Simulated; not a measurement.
# SnS2 (P6_3mc): comparison of functionals at one structure

How far apart do the functionals lie for SnS2 (P6_3mc) at one structure? Aim: a comparison of functionals at one structure, for SnS2 (P6_3mc), run from a script.

Program: the Python package of the program. The levels of theory stand in the script. These are calculated values, not measurements.

## (1) Starting point

The structure is hexagonal, space group P6_3mc (No. 186). The conventional cell has a = 3.676 Å, b = 3.676 Å, c = 12.339 Å, α = 90.00°, β = 90.00°, γ = 120.00°. Sn (site symmetry 3m) has 6 S at 2.58 Å as nearest neighbours. S (site symmetry 3m) is surrounded by 3 Sn at 2.58 Å.

No structure file is read: the coordinates are typed or built in the script.

## (2) The script

xc_sns2.py

```python
# -*- coding: utf-8 -*-
from dataclasses import dataclass

import dft as az
from tabulate import tabulate


@dataclass(frozen=True)
class RunConfig:
    scf_tol: float = 1e-10
    occupations: str = 'fixed'
    mesh: tuple[int, ...] = (6, 6, 2)


cfg = RunConfig()

crystal = (
    az.Lattice.of((3.67584688, 0.0, 0.0), (-1.83792344, 3.18337678, 0.0), (0.0, 0.0, 12.33894862))
    .atom('Sn', (1 / 3, 2 / 3, 0.62501007))
    .atom('Sn', (2 / 3, 1 / 3, 0.12501007))
    .atom('S', (2 / 3, 1 / 3, 0.74340412))
    .atom('S', (1 / 3, 2 / 3, 0.24340412))
    .atom('S', (0.0, 0.0, 0.00658781))
    .atom('S', (0.0, 0.0, 0.50658781))
)

calculation = (
    crystal.calculation()
    .scf(tolerance=cfg.scf_tol)
    .pseudopotentials('paw')
    .occupations(cfg.occupations)
    .kpoints(*cfg.mesh)
    .band_table()
)

rows = []
for value in ['blyp', 'pbesol', 'lda']:
    rep = calculation.functional(value).run(threads=1).report
    rows.append((value, rep['free_energy_ev'] / len(rep['lattice']['sites']), rep['n_iterations'], rep['gap_by_band_count_ev'], rep['n_kpoints']))

print(tabulate(rows, headers=['functional', 'F/atom (eV)', 'iterations', 'gap by band count (eV)', 'k-points'], floatfmt='.4f', tablefmt='grid'))
```

## (3) Launch

The run is started by

```bash
$ python xc_sns2.py
```

Standard output:

```text
DeckWarning: basis.ecutwfc = 420 eV, auto-derived from the records' recommended cutoffs: set by Sn (normal level)
+--------------+---------------+--------------+--------------------------+------------+
| functional   |   F/atom (eV) |   iterations |   gap by band count (eV) |   k-points |
+==============+===============+==============+==========================+============+
| blyp         |    -2618.2139 |            9 |                   1.3898 |         14 |
+--------------+---------------+--------------+--------------------------+------------+
| pbesol       |    -2573.6073 |           10 |                   1.3356 |         14 |
+--------------+---------------+--------------+--------------------------+------------+
| lda          |    -2539.9168 |           10 |                   1.2286 |         14 |
+--------------+---------------+--------------+--------------------------+------------+
```

(Warnings from the package without file and line.)

It took 19 s on 1 thread of Arm Neoverse V1, shared host; peak memory 0.4 GiB.

## (4) The engine's runs

From the records of these 3 runs:

```
run  functional  energy (eV/atom)  gap on the mesh (eV)  SCF cycles  CPU time (s)
  1        blyp        -2618.2139                  1.39           9             6
  2      pbesol        -2573.6073                  1.34          10           6.2
  3         lda        -2539.9168                  1.23          10           6.3
```

Totals hang on method, basis and potentials, so only like runs compare.

## (5) Outcome

| quantity | value |
| --- | --- |
| runs compared | 3 |
| gap on the mesh | 1.23 (lda) to 1.39 eV (blyp) |

The gap on the mesh runs from 1.23 eV (lda) to 1.39 eV (blyp). Notes:
- The structure comes from a database of computed cells and needn't be a stable or known phase.
- Levels are Kohn-Sham eigenvalues on this mesh, without spin-orbit coupling.
- Total energies of different functionals can't be compared; pressures, moments and gaps at this one structure can.
